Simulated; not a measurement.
Theory: DFT PBE, scalar-relativistic, plane waves, PAW. Several structures of Ti2SiTe2 were relaxed, and the powder pattern of one of them was computed from 10° to 70° in 2θ (λ = 1.5406 Å; lines under 1 % are left out).

Cu Kα1 powder pattern (kinematic, no thermal factors).
2θ (°) (relative intensity): 17.56 (63), 26.48 (37), 27.85 (18), 28.27 (2), 28.34 (39), 28.83 (3), 30.19 (53), 30.57 (100), 31.35 (46), 31.93 (86), 34.80 (5), 35.07 (7), 35.55 (9), 36.49 (22), 37.06 (45), 41.00 (23), 41.18 (48), 43.06 (7), 43.62 (11), 44.87 (4), 48.32 (10), 48.43 (19), 49.26 (54), 50.21 (26), 50.66 (12), 51.20 (23), 52.60 (8), 52.79 (6), 53.60 (6), 54.51 (18), 56.65 (9), 56.92 (9), 57.21 (3), 57.65 (9), 58.39 (5), 58.47 (7), 59.07 (1), 59.42 (7), 59.60 (3), 59.72 (15), 60.40 (14), 62.04 (3), 62.38 (4), 62.54 (1), 62.78 (5), 63.03 (3), 63.65 (8), 65.42 (6), 65.45 (2), 65.45 (5), 66.76 (10), 67.50 (1), 68.25 (3), 68.61 (3), 69.02 (2), 69.59 (2)

Task: Which structure gives it?
A. Space group P-3m1 (No. 164), trigonal, a = 3.657 Å, c = 10.219 Å. Ti has 3 Si at 2.56 Å and 3 Te at 2.77 Å; Si is surrounded by 6 Ti at 2.56 Å; Te has 3 Ti at 2.77 Å.
B. Space group R-3m (No. 166), trigonal, a = 3.676 Å, c = 29.497 Å. Ti has 3 Si at 2.57 Å and 3 Te at 2.77 Å; around Si lie 6 Ti at 2.57 Å; Te has 3 Ti at 2.77 Å.
C. Space group P-6m2 (No. 187), hexagonal, a = 3.690 Å, c = 10.567 Å. Ti is surrounded by 3 Si at 2.63 Å, 3 Te at 2.75 Å and 1 Ti at 3.09 Å; Si is surrounded by 6 Ti at 2.63 Å; around Te lie 3 Ti at 2.75 Å.
D. Space group Cm (No. 8), monoclinic, a = 6.443 Å, b = 3.631 Å, c = 10.305 Å, β = 101.7°. Ti on its first site has 3 Si at 2.62–2.64 Å, 3 Te at 2.74–2.76 Å and 1 Ti at 3.10 Å; Si is surrounded by 6 Ti at 2.62–2.64 Å; around Te on its first site lie 3 Ti at 2.74–2.76 Å; 2 more sites not described.

Result: D. Its strongest line, at 2θ = 30.57°, has d = λ/(2 sin θ) = 2.922 Å and is the (1 1 1) reflection of the conventional Cm cell with a = 6.443 Å, b = 3.631 Å, c = 10.305 Å, β = 101.7°. The others have their strongest lines at 33.3° (A); 31.9° (B); 38.0° (C).

The cells needn't be stable.
